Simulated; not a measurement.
The calculation used DFT PBE, scalar-relativistic, plane waves, PAW. Settings: cutoff 420 eV, Γ-centred meshes spaced at most about 0.3 Å⁻¹, and about 0.25 Å⁻¹ or finer for metals (2π included), Gaussian smearing. No spin polarisation.

These are static total energies at zero pressure.

Two relaxed structures of Zr3TiN4:

A.

```xyz
8
Lattice="3.1925 -4.5166 0.0000 3.1925 4.5166 0.0000 0.0000 0.0000 3.2012" Properties=species:S:1:pos:R:3 pbc="T T T"
Zr    1.5963   -2.2583    0.0000
Zr    3.1925    0.0000    1.6006
Zr    1.5963    2.2583    0.0000
Ti    0.0000    0.0000    1.6006
N     4.8530    0.0000    0.0000
N     3.1925   -2.3047    1.6006
N     3.1925    2.3047    1.6006
N     1.5321    0.0000    0.0000
```

B.

```xyz
8
Lattice="3.2039 0.0000 0.0000 0.0000 3.2039 0.0000 0.0000 0.0000 9.0331" Properties=species:S:1:pos:R:3 pbc="T T T"
Zr    0.0000    0.0000    6.6992
Zr    0.0000    0.0000    2.3338
Zr    1.6020    1.6020    0.0000
Ti    1.6020    1.6020    4.5165
N     0.0000    0.0000    4.5165
N     1.6020    1.6020    2.3238
N     0.0000    0.0000    0.0000
N     1.6020    1.6020    6.7093
```

Problem. Which arrangement of the elements on these sites is preferred, and by what margin?

Solution. They are level within the accuracy (3 meV/atom apart, with A the lower in these runs). The two share one framework of sites and differ in which element sits where. A has Zr and Ti ordered on rock salt sites, space group Cmmm (No. 65), 11.5 Å³/atom and no gap on its mesh; B has Zr and Ti ordered on rock salt sites, space group P4/mmm (No. 123), 11.6 Å³/atom and no gap. Counting N atoms around Ti and Zr (those within 1.25 times the shortest such distance or 1.15 times the sum of covalent radii), A and B both have Zr 6, Ti 6. In A, around Zr on a site of symmetry 2/m lie 6 N at 2.26 Å, 8 Zr at 3.19–3.20 Å and 4 Ti at 3.20 Å; Ti has 6 N at 2.21–2.22 Å, 10 Zr at 3.19–3.20 Å and 2 Ti at 3.20 Å; around N on a site of symmetry 2mm lie 2 Ti at 2.22 Å and 4 Zr at 2.26–2.31 Å; 2 more sites not described. In B, Zr on a site of symmetry 4mm is surrounded by 6 N at 2.18–2.33 Å, 4 Ti at 3.15 Å and 8 Zr at 3.20–3.25 Å; Ti is surrounded by 6 N at 2.19–2.27 Å and 8 Zr at 3.15 Å; N on a site of symmetry 4/mmm has 2 Zr at 2.18 Å and 4 Ti at 2.27 Å; 3 more sites not described. Both come from invented guesses.

The k mesh leaves some 4 meV/atom of noise in the energy of each metallic cell. Cells relaxed within their symmetry can be saddle points.
